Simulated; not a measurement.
**Charge transition levels of In started on a Si site next to a Si vacancy in 4H-SiC (k site)**

Supercell of 95 atoms (a = 9.234 Å, b = 10.663 Å, c = 10.076 Å, α = 90.00°, β = 90.00°, γ = 90.00°), the single k point (¼, ¼, ¼) without its symmetry partners, the program with PAW and plane waves, without spin–orbit coupling. Each charge state was relaxed with PBEsol; where several starts ran, each row takes the lowest. The valence top and gap of the host come from its small cell on a dense mesh, with the band extrema sought between the mesh points, lined up by the mean potential. Energies hold the monopole and alignment terms (assumed dielectric constant 9.7) and put the Fermi level at the host's valence top.

PBEsol (host gap 2.12 eV):

| charge | energy less that of q = +2 (eV) | moment (μB) | nearest atoms to the placed atom or the middle of the vacant sites (Å) |
| --- | --- | --- | --- |
| +2* | 0.000 | 1.0 | C 2.12, C 2.13, C 2.15, C 2.15 |
| +1 | -6.444 | 0 (no spin) | C 2.18, C 2.19, C 2.19, Si 2.82 |
| 0 | -0.732 | 1.0 | C 2.13, C 2.14, C 2.20, C 2.47 |
| −1 | -0.113 | 2.0 | C 2.12, C 2.12, C 2.13, C 2.18 |

Problem. Where do the PBEsol transition levels lie? A level (q/q′) is [E(q′) − E(q)]/(q − q′).

Solution. Among the charges computed, from the valence top: (+2/+1) at -6.44 eV (with a starred state), below the gap; (+1/−1) at 3.17 eV, above the gap. The state 0 is never the lowest among those computed.

* the charge sits partly or wholly in a band of the host, so this cell can't place a level with this state, and a match or miss with it says little.

A level within a few tenths of an eV of an edge may be shallow, or near the edge only because that functional's gap is too small. A cell of this size at one k point can't place a shallow carrier.

Each state relaxed from few starts and may have missed a lower structure; the structure can change with the charge, also beyond the atoms listed.

The alignment term reaches 0.44 eV here, and the levels are uncertain by a good part of that.

By PBEsol the host's top filled band at this k point lies 0.15 eV below the valence top and its lowest empty band 0.42 eV above the conduction edge. A charge in those bands shifts the levels by as much, and the point-charge term doesn't apply to it.

A level outside the gap means that one of its two charge states isn't stable for a Fermi level in the gap, in this cell.

The +1 state dominates the energies: at -6.444 eV it lies far below the neutral state at -0.732 eV and the −1 state at -0.113 eV. Changing the occupation of defect orbitals within a gap of 2.12 eV can hardly produce such a drop, so a different atomic arrangement is the likelier cause. In the +1 state a Si at 2.82 Å is the fourth-nearest atom to In, where the other charges have a carbon. This suggests that the carbon shared with the vacancy has moved into it, leaving a carbon antisite and a carbon vacancy beside In. Such a conversion is well known for the silicon vacancy in p-type SiC; here it would also give the oversized In more room. An In acceptor compensating a doubly ionised carbon vacancy would naturally favour +1.

The apparent strong negative-U behaviour therefore probably mixes rearrangement energy with electron addition, and is no evidence of effective attraction between electrons in one fixed structure. Relaxing the other charges from the +1 geometry would test this.

Run times: 10 timed runs behind this needed 2 to 96 s of wall time each (median 13 s), on 2 to 8 threads of AMD EPYC 7R13 or Arm Neoverse V2 (where recorded), plus one NVIDIA GB300 or H100 GPU for 7 of the runs. Among them: PBEsol single point (6 runs), 2 to 22 s each on 7 to 8 threads, plus one NVIDIA GB300 GPU for 3 of the runs; PBEsol relaxation (3 runs, 95 atoms), 17 to 34 s each on one NVIDIA GB300 GPU, with 8 threads. Launch command of the longest: `dft run in.yaml --threads 2 --pin off --max-ram 30400MiB --runs-dir r --events-out ev --progress --plain --backend cuda --devices 0, --max-vram 18GiB`. Each time covers all that its run computed. Some machines were shared, and the program was a development build.
